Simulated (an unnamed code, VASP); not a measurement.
Ni: VASP beside the unnamed code

File INCAR:

```
PREC     = Accurate       # precision mode
ENCUT    = 520            # plane-wave cutoff, eV
EDIFF    = 1E-6           # SCF threshold, eV
ISMEAR   = -1             # smearing method
SIGMA    = 0.1            # smearing width, eV
LREAL    = F              # projectors in reciprocal space
LASPH    = T              # aspherical terms in the spheres
NELM     = 100            # most SCF steps
ALGO     = Normal         # electronic algorithm
ISIF     = 2              # what is computed and relaxed
LWAVE    = F              # write WAVECAR
LCHARG   = T              # write CHGCAR
GGA      = PE             # functional
LELF     = T              # ELF
LVHAR    = T            
NBANDS   = 17             # bands
```

Contents of KPOINTS:

```
Automatic mesh
0
Gamma
  8 8 5
```

The input POSCAR:

```
Ni
1.0
    1.2790130000      2.2153140000      0.0000000000
   -1.2790130000      2.2153140000      0.0000000000
    0.0000000000      0.0000000000      4.0054760000
Ni
2
Direct
    0.3333300000      0.3333400000      0.2500000000
    0.6666600000      0.6666700000      0.7500000000
```

Input for the unnamed code:

```yaml
crystal:
  lattice:
    - [1.279013, 2.215314, 0.0]
    - [-1.279013, 2.215314, 0.0]
    - [0.0, 0.0, 4.005476]
  atoms:
    - { symbol: Ni, position: [0.33333, 0.33334, 0.25] }
    - { symbol: Ni, position: [0.66666, 0.66667, 0.75] }
  symmetry: { tolerance: 0.0003 }
kpoints:
  mp_grid: { grid: [8, 8, 5], shift: [0, 0, 0] }
magnetization:
  spin_polarized: false
scf:
  occupations: { method: fermi_dirac }
  mixing: { algorithm: msr1, beta: 0.2, ndim: 4 }
hamiltonian:
  pseudopotentials: { kind: paw }
  xc: pbe
basis:
  ecutwfc: 420
output:
  forces: true
  stress: true
  eigenvalues: true
```

The cell was built by a generator and needn't be a form met in nature.

Alike in both runs: task single point; functional PBE; k mesh 8 × 8 × 5; no spin polarisation.

```csv
,VASP,unnamed code
version,VASP 6.6.1,unnamed code
potentials or method,"VASP PAW PBE potentials, release 64 (Ni)",PAW plane waves
plane-wave cutoff (eV),520,420
occupations,"fermi-dirac, width 0.1 eV",fermi-dirac
valence electrons in the cell,20,36
```

```csv
,VASP,unnamed code,unnamed code less VASP
gap on the k mesh at the Fermi level (eV),none,none,-
pressure (GPa),-6.7,-6.8,-0.10
largest component of the traceless stress (GPa),4.81,4.96,+0.145
```

A gap of «none» marks a metal or a gap that the smearing closes. The two sets of potentials don't hold the same shells in valence. The unnamed code warned: «structure_snapped_to_symmetry».

Caveats: the run has no spin polarisation. Spin polarisation is off, so any magnetic state and its effect on volume and gap are missing.

Time and hardware:

|  | VASP | unnamed code |
| --- | --- | --- |
| wall time | not given | 0.68 s |
| run on | 1 core | 1 thread |
| processor | AMD EPYC 7R13 (Zen 3) | Intel Xeon Platinum 8488C (Sapphire Rapids) |
| launch command | `mpirun -np 1 vasp_std > vasp.out` | `dft run input.yaml --threads 1 --pin off --max-ram 2560MiB --backend cpu --events-out ev --progress --plain --runs-dir out` |

Each time is that of a single run on a shared host, so it is rough. A time includes anything else that the run computed. The unnamed code was a development build.
